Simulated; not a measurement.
CrOTe, CrSTe, CrSeTe: one prototype (Janus 2H monolayer), with O, S, Se on the same site. Each was relaxed with r2SCAN in a plane-wave code, and the gaps are read on those cells (d direct, i indirect). Computed values alone, no measurements; non-magnetic cells, some hypothetical.

```csv
compound,a (Å),"gap, PBE (eV)","gap, r2SCAN (eV)"
CrSTe,3.272,0.21 i (Γ → K),0.24 i (Γ → K)
CrSeTe,3.352,0.56 i (Γ → K),0.60 i (Γ → K)
```

(1) Fill in the row for CrOTe.

## Answers

(1)
```
compound  a (Å)        gap, PBE (eV)     gap, r2SCAN (eV)
   CrOTe  3.068  none (overlap 1.07)  none (overlap 1.11)
```
Around Cr lie 3 O at 1.93 Å and 3 Te at 2.73 Å; around O lie 3 Cr at 1.93 Å and 1 Te at 2.84 Å; around Te lie 3 Cr at 2.73 Å and 1 O at 2.84 Å and 6 Te at 3.07 Å.

Spin-orbit coupling is left out, which matters wherever the heavy atoms make up the band edges.

Overlapping bands make a metal at that level, for which these meshes are coarse; small forces, stresses and energy differences are uncertain.

For some runs the program warns that the potential is rough where the density is thin, which bears on empty states near the vacuum.

Run times: 12 timed runs behind this (inputs of 3 atoms) took 8.8 s to 1.7 min of wall time each (median 30 s), on 4 threads of various Arm Neoverse and Intel Xeon processors. The hosts were shared, so the times are rough. The program was a development build.
